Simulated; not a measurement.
SbRh: pressure and energy less free atoms against volume scale

All results are calculated. Periodic Kohn-Sham DFT of a crystal at fixed atoms, scaled to volume_scale times the given cell; pressure positive in compression, energy less spherical unpolarised free atoms, largest_vzz the field gradient of largest size among the nuclei.

The cell before it is scaled or strained (space group Fm-3m, No. 225):
```
CELL_PARAMETERS angstrom
0.00000 2.71200 2.71200
2.71200 0.00000 2.71200
2.71200 2.71200 0.00000
ATOMIC_POSITIONS crystal
Rh 0.00000 0.00000 0.00000
Sb 0.50000 0.50000 0.50000
```

Settings of every row: method all-electron LAPW; functional PBE; relativity scalar; k mesh 12x12x12; filling fermi-dirac; smearing width 0.08 eV; basis error target 0.25 meV/atom; nucleus gaussian.

Atom start moment: 0 on all atoms.

Limits: no spin-orbit coupling on heavy atoms; the cell comes from a prototype or a list of computed structures and needn't be the stable phase.

```
row  volume scale  V (Å³/atom)  pressure (GPa)  energy less free atoms (eV/atom)
  1          0.96       19.149           5.612                           -5.7791
  2          0.98       19.548           2.634                           -5.7893
  3             1       19.946               ?                                 ?
  4          1.02       20.346          -2.345                           -5.7896
  5          1.04       20.744          -4.417                           -5.7811
```

Question: what pressure and energy less free atoms should row 3 give?

Worked fit of pressure. Take u = (V_r/V)^(2/3) − 1 with V_r = 19.947 Å³ an atom, which is twice the finite (Eulerian) strain; such expansions in the strain, on which the Birch-Murnaghan equation of state is built, carry the rest volume and the bulk modulus. The shown rows have u = 0.02759, 0.01356, -0.01312, -0.02578. Least squares give pressure = −0.005 + 186.721 × u + 608.4 × u² GPa; a straight line predicts inner rows, each left out in turn, worse (root mean square 0.25 against 0.012 GPa). The rows lie off it by 0.002, -0.005, 0.005, -0.003 (root mean square 0.004 GPa). The pressure vanishes at u = 0.0000, or V = 19.95 Å³ an atom, and there the bulk modulus at fixed shape and fractions is B = −V dP/dV = (2/3)(1 + u) dP/du = 125 GPa. The withheld row has u = 3e-05, so the fit gives −0.005 + 186.721 × (3e-05) + 608.4 × (3e-05)² = 0.001 GPa.

The calculation gave -0.005 GPa. The fit lies 0.006 GPa (120 % of the value, 0.06 % of the column's range) above it; its largest miss of a shown row is 0.005 GPa.

Worked fit of energy less free atoms. Take u = (V_r/V)^(2/3) − 1 with V_r = 19.947 Å³ an atom, which is twice the finite (Eulerian) strain; such expansions in the strain, on which the Birch-Murnaghan equation of state is built, carry the rest volume and the bulk modulus. The shown rows have u = 0.02759, 0.01356, -0.01312, -0.02578. Least squares give energy less free atoms = −5.79256 + 0.0054 × u + 17.48 × u² eV/atom; a straight line predicts inner rows, each left out in turn, worse (root mean square 0.0072 against 6.1e-05 eV/atom). All shown rows lie on it to the printed digit. Its lowest point lies at u = -0.0002, or V = 19.95 Å³ an atom, and the curvature there gives the bulk modulus at fixed shape and fractions, B = (4/9)(1 + u)² E″(u)/V = 125 GPa. The withheld row has u = 3e-05, so the fit gives −5.79256 + 0.0054 × (3e-05) + 17.48 × (3e-05)² = -5.7926 eV/atom.

The calculation gave -5.7925 eV/atom. The fit lies 0.0001 eV/atom (0.75 % of the column's range) below it, one unit of the last digit.

Run times: 5 timed runs behind this (inputs of 2 atoms) took 8.7 to 11 s of wall time each (median 8.8 s), on one thread (processor not recorded). The program was a development build.
